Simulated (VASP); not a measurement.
# Be2C in VASP: one cell, several levels of theory

Aim: gap, levels, forces and stress of Be2C in the antifluorite structure, under -3.0 % strain along x alone at fixed geometry. Runs: PBE, r2SCAN. The results are then set beside those of the unnamed code for the same cell.

Program: VASP 6.6.1. PAW datasets, plane waves. No spin polarisation and no zero-point or thermal motion.

## Step 1: The structure to begin with

The cell comes from an earlier relaxation with r2SCAN in another program, then strained, with the atoms relaxed again.

It is tetragonal, I4/mmm (No. 139); a = 3.055 Å, c = 4.191 Å in the conventional setting, 6.52 Å³ an atom. Near C stand 8 Be at 1.85 Å; near Be stand 4 C at 1.85 Å and 2 Be at 2.10 Å.

Structure file:

```cif
data_structure
_symmetry_space_group_name_H-M 'I4/mmm'
_symmetry_Int_Tables_number 139
_cell_length_a 3.0554
_cell_length_b 3.0554
_cell_length_c 4.1913
_cell_angle_alpha 90.000
_cell_angle_beta 90.000
_cell_angle_gamma 90.000
_cell_volume 39.13
loop_
_atom_site_label
_atom_site_type_symbol
_atom_site_symmetry_multiplicity
_atom_site_Wyckoff_symbol
_atom_site_fract_x
_atom_site_fract_y
_atom_site_fract_z
_atom_site_occupancy
C1 C 2 a 0.00000 0.00000 0.00000 1
Be1 Be 4 d 0.50000 0.00000 0.25000 1
```

## Step 2: Single point with PBE

Contents of INCAR:

```
ENCUT = 520.000000
SIGMA = 0.020000
EDIFF = 1.00e-07
GGA = PE
PREC = Accurate
IBRION = -1
ISIF = 2
ISMEAR = -1
NBANDS = 11
NELM = 120
NSW = 0
LASPH = .TRUE.
LCHARG = .FALSE.
LWAVE = .FALSE.
LREAL = .FALSE.
```

Contents of KPOINTS:

```
KPOINTS created by Atomic Simulation Environment
0
Gamma
10 10 10
0 0 0
```

Contents of KPOINTS_OPT:

```
special points
7
Reciprocal
0.0000000000 0.0000000000 0.0000000000 1
0.5000000000 0.0000000000 0.5000000000 1
0.6250000000 0.2500000000 0.6250000000 1
0.3750000000 0.3750000000 0.7500000000 1
0.5000000000 0.5000000000 0.5000000000 1
0.5000000000 0.2500000000 0.7500000000 1
0.0000000000 0.5000000000 0.5000000000 1
```

Contents of POSCAR:

```
C  Be
 1.0000000000000000
     0.0000000000000000    2.1604856385000000    2.1604856385000000
     2.0956710692999998    0.0000000000000000    2.1604856385000000
     2.0956710692999998    2.1604856385000000    0.0000000000000000
 C   Be
   1   2
Cartesian
  0.0000000000000000  0.0000000000000000  0.0000000000000000
  1.0478355346499999  1.0802428192500000  1.0802428192500000
  3.1435066039499997  3.2407284577500000  3.2407284577500000
```

Potentials: the recommended PBE PAW datasets, 8 valence electrons in the neutral cell.

Run with:

```
mpirun -np 1 vasp_std
```

Standard output, without the iteration lines:

```text
POSCAR found type information on POSCAR C Be
 POSCAR found :  2 types and       3 ions
 LDA part: xc-table for (Slater+PW92), standard interpolation
 POSCAR, INCAR and KPOINTS ok, starting setup
 FFT: planning ... GRIDC
 FFT: planning ... GRID_SOFT
 FFT: planning ... GRID
 WAVECAR not read
 entering main loop
 Start KPOINTS_OPT (optional k-point list driver)
k-point batch [1-7\7]
```

OSZICAR:

```text
N       E                     dE             d eps       ncg     rms          rms(c)
DAV:   1     0.291038872025E+01    0.29104E+01   -0.38733E+03  2252   0.660E+02
DAV:   2    -0.178558494509E+02   -0.20766E+02   -0.19203E+02  2915   0.120E+02
DAV:   3    -0.185570091376E+02   -0.70116E+00   -0.69883E+00  2973   0.172E+01
DAV:   4    -0.185602414249E+02   -0.32323E-02   -0.32316E-02  2623   0.135E+00
DAV:   5    -0.185602547633E+02   -0.13338E-04   -0.13338E-04  2881   0.767E-02    0.546E+00
DAV:   6    -0.174848326761E+02    0.10754E+01   -0.30471E+00  2325   0.839E+00    0.220E+00
DAV:   7    -0.174250490034E+02    0.59784E-01   -0.20300E-01  2733   0.306E+00    0.131E+00
DAV:   8    -0.174155906109E+02    0.94584E-02   -0.11819E-02  2397   0.121E+00    0.210E-01
DAV:   9    -0.174154043486E+02    0.18626E-03   -0.28109E-04  2858   0.108E-01    0.117E-01
DAV:  10    -0.174154079952E+02   -0.36466E-05   -0.13157E-04  2562   0.797E-02    0.104E-02
DAV:  11    -0.174154076292E+02    0.36602E-06   -0.15163E-05  2694   0.203E-02    0.256E-03
DAV:  12    -0.174154075577E+02    0.71461E-07   -0.55809E-07  2709   0.558E-03
   1 F= -.17415408E+02 E0= -.17415408E+02  d E =-.211216E-10
       N       E                     dE             ncg
DAV:   1     0.909160705719E+03   -0.20955E+04      154
DAV:   2     0.753444844356E+03   -0.15572E+03      203
DAV:   3     0.748305392473E+03   -0.51395E+01      200
DAV:   4     0.748284739413E+03   -0.20653E-01      208
DAV:   5     0.748284637822E+03   -0.10159E-03      192
DAV:   6     0.748284636807E+03   -0.10152E-05      221
DAV:   7     0.748284636796E+03   -0.10637E-07      181
```

The lines after F= are the extra pass for the points of KPOINTS_OPT, at fixed density; their E is not a total energy.

OUTCAR, selected sections:

```text
k-points           NKPTS =    102   k-points in BZ     NKDIM =    102   number of bands    NBANDS=     11

   NELECT =       8.0000    total number of electrons

   dimension x,y,z NGX =    24 NGY =   24 NGZ =   24
   dimension x,y,z NGXF=    48 NGYF=   48 NGZF=   48

  energy-cutoff  :      520.00
  volume of cell :       19.56
      direct lattice vectors                 reciprocal lattice vectors
     0.000000000  2.160485638  2.160485638    -0.238587060  0.231429449  0.231429449
     2.095671069  0.000000000  2.160485638     0.238587060 -0.231429449  0.231429449
     2.095671069  2.160485638  0.000000000     0.238587060  0.231429449 -0.231429449

 k-points in reciprocal lattice and weights: KPOINTS created by Atomic Simulation Env
   0.00000000  0.00000000  0.00000000       0.001
   0.10000000 -0.00000000 -0.00000000       0.008
   0.20000000 -0.00000000 -0.00000000       0.008
   0.30000000  0.00000000  0.00000000       0.008
   0.40000000 -0.00000000 -0.00000000       0.008
   0.50000000 -0.00000000 -0.00000000       0.004
   0.10000000  0.10000000  0.00000000       0.004
   0.20000000  0.10000000 -0.00000000       0.016
[... 94 more k-points ...]

 E-fermi :   8.6155

 k-point     1 :       0.0000    0.0000    0.0000
  band No.  band energies     occupation
      1      -7.2208      2.00000
      2       8.0018      2.00000
      3       8.0018      2.00000
      4       8.2509      2.00000
      5      11.9817      0.00000
      6      12.4397      0.00000
      7      12.4397      0.00000
      8      15.2388      0.00000
      9      21.1333      0.00000
     10      21.1333      0.00000
     11      22.4006      0.00000

 k-point     2 :       0.1000   -0.0000   -0.0000
  band No.  band energies     occupation
      1      -7.0578      2.00000
      2       6.7219      2.00000
      3       7.6776      2.00000
      4       7.8697      2.00000
      5      12.5205      0.00000
      6      12.8762      0.00000
      7      13.2548      0.00000
      8      15.5893      0.00000
      9      20.1087      0.00000
     10      20.6176      0.00000
     11      22.1630      0.00000

 k-point     3 :       0.2000   -0.0000   -0.0000
  band No.  band energies     occupation
      1      -6.5746      2.00000
      2       4.3451      2.00000
      3       7.0463      2.00000
      4       7.2846      2.00000
      5      13.3480      0.00000
      6      13.5342      0.00000
      7      14.2801      0.00000
      8      16.5034      0.00000
      9      19.3626      0.00000
     10      19.6462      0.00000
     11      23.1845      0.00000

 k-point     4 :       0.3000    0.0000    0.0000
  band No.  band energies     occupation
      1      -5.7991      2.00000
      2       2.0010      2.00000
      3       6.4860      2.00000
      4       6.7895      2.00000
      5      13.5242      0.00000
      6      13.6212      0.00000
      7      14.9664      0.00000
      8      17.3879      0.00000
      9      20.0206      0.00000
     10      20.2195      0.00000
     11      24.5274      0.00000

 k-point     5 :       0.4000   -0.0000   -0.0000
  band No.  band energies     occupation
      1      -4.8472      2.00000
      2       0.0552      2.00000
      3       6.1298      2.00000
      4       6.4861      2.00000
      5      13.1502      0.00000
      6      13.3974      0.00000
      7      15.4199      0.00000
      8      17.9455      0.00000
      9      21.5730      0.00000
     10      22.0990      0.00000
     11      25.4693      0.00000

 k-point     6 :       0.5000   -0.0000   -0.0000
  band No.  band energies     occupation
      1      -4.2646      2.00000
      2      -0.8657      2.00000
      3       6.0096      2.00000
      4       6.3861      2.00000
      5      12.9730      0.00000
      6      13.2520      0.00000
      7      15.5913      0.00000
      8      18.1405      0.00000
      9      22.6366      0.00000
     10      23.3062      0.00000
     11      25.8637      0.00000

 k-point     7 :       0.1000    0.1000    0.0000
  band No.  band energies     occupation
      1      -7.0087      2.00000
      2       7.0521      2.00000
      3       7.2736      2.00000
      4       7.3114      2.00000
      5      12.5990      0.00000
      6      13.1266      0.00000
      7      13.6869      0.00000
      8      15.3579      0.00000
      9      19.0028      0.00000
     10      21.7372      0.00000
     11      22.9303      0.00000

[... the tables of k-points 8 to 102 left out ...]

  Total        2.4254015      0.2787511      0.2787511      0.0000000      0.0000000      0.0000000
  in kB      198.6270270     22.8281827     22.8281827      0.0000000      0.0000000      0.0000000
  external PRESSURE =      81.4277974 kB  Pullay stress =       0.0000000 kB

 POSITION                                       TOTAL-FORCE (eV/Angst)
 -----------------------------------------------------------------------------------
      0.00000      0.00000      0.00000         0.000000      0.000000     -0.000000
      1.04784      1.08024      1.08024         0.000000      0.000000      0.000000
      3.14351      3.24073      3.24073        -0.000000     -0.000000     -0.000000
 -----------------------------------------------------------------------------------
    total drift:                               -0.000000      0.000000      0.000000

  FREE ENERGIE OF THE ION-ELECTRON SYSTEM (eV)
  ---------------------------------------------------
  free  energy   TOTEN  =       -17.4154075577 eV

  energy  without entropy=      -17.4154075577  energy(sigma->0) =      -17.41540756
```

Hardware: 1 MPI rank of Intel Xeon Platinum 8488C, shared host.

The levels at the points of KPOINTS_OPT are read from vasprun.xml.

Band energies at the special points (eV, zero at the top of v, the last band that the electrons fill by count):

| point | v−1 | v | c | c+1 |
| --- | --- | --- | --- | --- |
| Γ | -0.25 | 0.00 | 3.73 | 4.19 |
| X | -5.01 | -4.85 | 1.16 | 6.01 |
| U | -6.71 | -4.17 | 3.39 | 8.62 |
| K | -6.71 | -4.17 | 3.39 | 8.62 |
| L | -2.24 | -1.86 | 4.72 | 5.00 |
| W | -6.27 | -6.27 | 5.94 | 8.87 |

The PBE gap is 0.72 eV and indirect (Γ to (0.00, 0.50, 0.50)), with 3.73 eV as the least direct one. Pressure: 8.14 GPa; the forces vanish within 0.01 eV/Å.

## Step 3: Single point with r2SCAN

Contents of INCAR:

```
ENCUT = 520.000000
SIGMA = 0.010000
EDIFF = 1.00e-07
ALGO = Normal
METAGGA = R2SCAN
PREC = Accurate
IBRION = -1
ISIF = 2
ISMEAR = 0
NBANDS = 11
NELM = 120
NSW = 0
LASPH = .TRUE.
LCHARG = .FALSE.
LWAVE = .FALSE.
LREAL = .FALSE.
```

KPOINTS is that of step 2.

KPOINTS_OPT is that of step 2.

POSCAR is that of step 2.

Run with:

```
mpirun -np 1 vasp_std
```

Printed to the terminal (iteration lines stand in OSZICAR):

```text
POSCAR found type information on POSCAR C Be
 POSCAR found :  2 types and       3 ions
 -----------------------------------------------------------------------------
|                                                                             |
|                                                                             |
|     You enforced a specific xc type in the INCAR file but a different       |
|     I HOPE YOU KNOW WHAT YOU ARE DOING!                                     |
|                                                                             |
 -----------------------------------------------------------------------------

 LDA part: xc-table for (None), standard interpolation
 POSCAR, INCAR and KPOINTS ok, starting setup
 FFT: planning ... GRIDC
 FFT: planning ... GRID_SOFT
 FFT: planning ... GRID
 WAVECAR not read
 entering main loop
 Start KPOINTS_OPT (optional k-point list driver)
k-point batch [1-7\7]
```

OSZICAR:

```text
N       E                     dE             d eps       ncg     rms          rms(c)
DAV:   1     0.371956396149E+00    0.37196E+00   -0.40046E+03  2252   0.683E+02
DAV:   2    -0.209122161995E+02   -0.21284E+02   -0.19631E+02  2920   0.124E+02
DAV:   3    -0.216235179480E+02   -0.71130E+00   -0.70897E+00  2952   0.176E+01
DAV:   4    -0.216269015714E+02   -0.33836E-02   -0.33829E-02  2620   0.141E+00
DAV:   5    -0.216269159441E+02   -0.14373E-04   -0.14373E-04  2876   0.832E-02    0.527E+00
DAV:   6    -0.193549156652E+02    0.22720E+01   -0.25628E+00  2523   0.823E+00    0.261E+00
DAV:   7    -0.194011134061E+02   -0.46198E-01   -0.29558E-01  2758   0.349E+00    0.148E+00
DAV:   8    -0.194310014384E+02   -0.29888E-01   -0.35954E-02  2347   0.161E+00    0.179E-01
DAV:   9    -0.194310674124E+02   -0.65974E-04   -0.29166E-04  2832   0.144E-01    0.656E-02
DAV:  10    -0.194311541299E+02   -0.86718E-04   -0.12711E-04  2382   0.108E-01    0.576E-03
DAV:  11    -0.194311508805E+02    0.32494E-05   -0.35088E-06  2786   0.134E-02    0.240E-03
DAV:  12    -0.194311484598E+02    0.24207E-05   -0.39247E-07  2627   0.584E-03    0.505E-04
DAV:  13    -0.194311484391E+02    0.20683E-07   -0.77503E-09  1448   0.663E-04
   1 F= -.19431148E+02 E0= -.19431148E+02  d E =-.441731-101
       N       E                     dE             ncg
DAV:   1     0.898500469919E+03   -0.21061E+04      154
DAV:   2     0.733267771693E+03   -0.16523E+03      203
DAV:   3     0.728138668938E+03   -0.51291E+01      203
DAV:   4     0.728121031429E+03   -0.17638E-01      197
DAV:   5     0.728120946235E+03   -0.85194E-04      192
DAV:   6     0.728120945462E+03   -0.77238E-06      221
DAV:   7     0.728120945455E+03   -0.68067E-08      186
```

From OUTCAR:

```text
k-points           NKPTS =    102   k-points in BZ     NKDIM =    102   number of bands    NBANDS=     11

   NELECT =       8.0000    total number of electrons

   dimension x,y,z NGX =    24 NGY =   24 NGZ =   24
   dimension x,y,z NGXF=    48 NGYF=   48 NGZF=   48

  energy-cutoff  :      520.00
  volume of cell :       19.56
      direct lattice vectors                 reciprocal lattice vectors
     0.000000000  2.160485638  2.160485638    -0.238587060  0.231429449  0.231429449
     2.095671069  0.000000000  2.160485638     0.238587060 -0.231429449  0.231429449
     2.095671069  2.160485638  0.000000000     0.238587060  0.231429449 -0.231429449

 k-points in reciprocal lattice and weights: KPOINTS created by Atomic Simulation Env
   0.00000000  0.00000000  0.00000000       0.001
   0.10000000 -0.00000000 -0.00000000       0.008
   0.20000000 -0.00000000 -0.00000000       0.008
   0.30000000  0.00000000  0.00000000       0.008
   0.40000000 -0.00000000 -0.00000000       0.008
   0.50000000 -0.00000000 -0.00000000       0.004
   0.10000000  0.10000000  0.00000000       0.004
   0.20000000  0.10000000 -0.00000000       0.016
[... 94 more k-points ...]

 E-fermi :   8.3853

 k-point     1 :       0.0000    0.0000    0.0000
  band No.  band energies     occupation
      1      -8.1428      2.00000
      2       7.9850      2.00000
      3       7.9850      2.00000
      4       8.2365      2.00000
      5      12.4370      0.00000
      6      12.9258      0.00000
      7      12.9258      0.00000
      8      15.8943      0.00000
      9      22.3190      0.00000
     10      22.3190      0.00000
     11      23.6476      0.00000

 k-point     2 :       0.1000   -0.0000   -0.0000
  band No.  band energies     occupation
      1      -7.9712      2.00000
      2       6.6634      2.00000
      3       7.6545      2.00000
      4       7.8515      2.00000
      5      12.9962      0.00000
      6      13.3817      0.00000
      7      13.7623      0.00000
      8      16.2869      0.00000
      9      21.0457      0.00000
     10      21.6002      0.00000
     11      23.3370      0.00000

 k-point     3 :       0.2000   -0.0000   -0.0000
  band No.  band energies     occupation
      1      -7.4638      2.00000
      2       4.1780      2.00000
      3       7.0015      2.00000
      4       7.2494      2.00000
      5      13.8663      0.00000
      6      14.0795      0.00000
      7      14.8236      0.00000
      8      17.3177      0.00000
      9      20.1849      0.00000
     10      20.4810      0.00000
     11      24.3647      0.00000

 k-point     4 :       0.3000    0.0000    0.0000
  band No.  band energies     occupation
      1      -6.6542      2.00000
      2       1.7224      2.00000
      3       6.4149      2.00000
      4       6.7320      2.00000
      5      14.0694      0.00000
      6      14.1541      0.00000
      7      15.5244      0.00000
      8      18.3039      0.00000
      9      20.8813      0.00000
     10      21.0975      0.00000
     11      25.7568      0.00000

 k-point     5 :       0.4000   -0.0000   -0.0000
  band No.  band energies     occupation
      1      -5.6751      2.00000
      2      -0.3006      2.00000
      3       6.0394      2.00000
      4       6.4118      2.00000
      5      13.6709      0.00000
      6      13.9153      0.00000
      7      15.9772      0.00000
      8      18.9101      0.00000
      9      22.5928      0.00000
     10      23.1561      0.00000
     11      26.7968      0.00000

 k-point     6 :       0.5000   -0.0000   -0.0000
  band No.  band energies     occupation
      1      -5.0940      2.00000
      2      -1.2372      2.00000
      3       5.9123      2.00000
      4       6.3058      2.00000
      5      13.4828      0.00000
      6      13.7609      0.00000
      7      16.1470      0.00000
      8      19.1179      0.00000
      9      23.8069      0.00000
     10      24.5294      0.00000
     11      27.2624      0.00000

 k-point     7 :       0.1000    0.1000    0.0000
  band No.  band energies     occupation
      1      -7.9193      2.00000
      2       7.0174      2.00000
      3       7.2432      2.00000
      4       7.2564      2.00000
      5      13.0827      0.00000
      6      13.6306      0.00000
      7      14.2203      0.00000
      8      16.0526      0.00000
      9      19.8152      0.00000
     10      22.9458      0.00000
     11      24.2001      0.00000

[... the tables of k-points 8 to 102 left out ...]

  Total        2.4717088      0.1794947      0.1794947      0.0000000      0.0000000     -0.0000000
  in kB      202.4193440     14.6996300     14.6996300      0.0000000      0.0000000     -0.0000000
  external PRESSURE =      77.2728680 kB  Pullay stress =       0.0000000 kB

 POSITION                                       TOTAL-FORCE (eV/Angst)
 -----------------------------------------------------------------------------------
      0.00000      0.00000      0.00000         0.000000     -0.000000     -0.000000
      1.04784      1.08024      1.08024         0.000000     -0.000000     -0.000000
      3.14351      3.24073      3.24073         0.000000      0.000000      0.000000
 -----------------------------------------------------------------------------------
    total drift:                               -0.000000     -0.000000      0.000000

  FREE ENERGIE OF THE ION-ELECTRON SYSTEM (eV)
  ---------------------------------------------------
  free  energy   TOTEN  =       -19.4311484391 eV

  energy  without entropy=      -19.4311484391  energy(sigma->0) =      -19.43114844
```

Hardware: 1 MPI rank of Intel Xeon Platinum 8488C, shared host.

The levels at the points of KPOINTS_OPT are read from vasprun.xml.

Band energies at the special points (eV, zero at the top of v, the last band that the electrons fill by count):

| point | v−1 | v | c | c+1 |
| --- | --- | --- | --- | --- |
| Γ | -0.25 | 0.00 | 4.20 | 4.69 |
| X | -5.20 | -5.04 | 1.53 | 6.46 |
| U | -7.04 | -4.32 | 3.83 | 9.28 |
| K | -7.04 | -4.32 | 3.83 | 9.28 |
| L | -2.32 | -1.93 | 5.25 | 5.52 |
| W | -6.56 | -6.56 | 6.53 | 9.60 |

The r2SCAN gap is 1.07 eV and indirect (Γ to (0.00, 0.50, 0.50)), with 4.20 eV as the least direct one. Pressure: 7.73 GPa; the forces vanish within 0.01 eV/Å.

## Step 4: Results

```
 level  gap (eV)  pressure (GPa)  unnamed: gap (eV)  unnamed: pressure (GPa)
   PBE      0.72            8.14              0.74                    7.72
r2SCAN      1.07            7.73              1.08                    6.71
```

**Reading.** The gap runs from 0.72 eV (PBE) to 1.07 eV (r2SCAN). The two programs agree on the gap within 0.02 eV, far less than the spread between functionals. Datasets and cutoffs are each program's own.

Wall times with 3 atoms in the input: PBE single point, 10 s; r2SCAN single point, 45 s. They ran on one MPI rank of Intel Xeon Platinum 8488C. This isn't a like-for-like benchmark. The machines were shared with other jobs.
